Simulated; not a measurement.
Level of theory: DFT PBE, scalar-relativistic, plane waves, PAW. Settings: cutoff 420 eV, Γ-centred meshes spaced at most about 0.3 Å⁻¹, and about 0.25 Å⁻¹ or finer for metals (2π included), Gaussian smearing. No spin polarisation.

Temperature and zero-point effects are left out.

Question: Which of these relaxed structures of MgCd₂TeSe₂ is the lowest in energy?
A.

```xyz
6
Lattice="4.1933 0.0000 0.0000 -2.0966 3.6315 0.0000 0.0000 0.0000 11.9075" Properties=species:S:1:pos:R:3 pbc="T T T"
Mg    0.0000    0.0000    5.9538
Cd    0.0000    2.4210    9.8954
Cd    2.0966    1.2105    2.0121
Te    0.0000    0.0000    0.0000
Se    0.0000    0.0000    8.3895
Se    0.0000    0.0000    3.5180
```

B.

```xyz
6
Lattice="3.9619 0.0000 0.0000 0.0000 3.9619 0.0000 0.0000 0.0000 12.2931" Properties=species:S:1:pos:R:3 pbc="T T T"
Mg    1.9809    1.9809    6.1465
Cd    0.0000    0.0000    3.0428
Cd    0.0000    0.0000    9.2503
Te    0.0000    0.0000    0.0000
Se    1.9809    1.9809    0.0000
Se    0.0000    0.0000    6.1465
```

Answer: A. The other, B, lies 231 meV/atom higher. Forms: A P-3m1; B P4/mmm. Counting Se or Te atoms around Cd and Mg (for each partner element, those within 1.25 times its shortest distance or 1.15 times the sum of covalent radii, where it is the nearest in units of that sum or under 1.3): A has Mg 2, Cd 6; B has Mg 4, Cd 2. Both come from invented guesses. The lowest form computed isn't among them: it has space group P-3m1 (No. 164), 24.4 Å³/atom and lies 0.34 eV/atom below the best shown.

Spin–orbit coupling, which can matter for Te, is left out. Cells relaxed within their symmetry can be saddle points. Some structure types and database cells were kept out of the candidates from the start, so a known form may be missing.
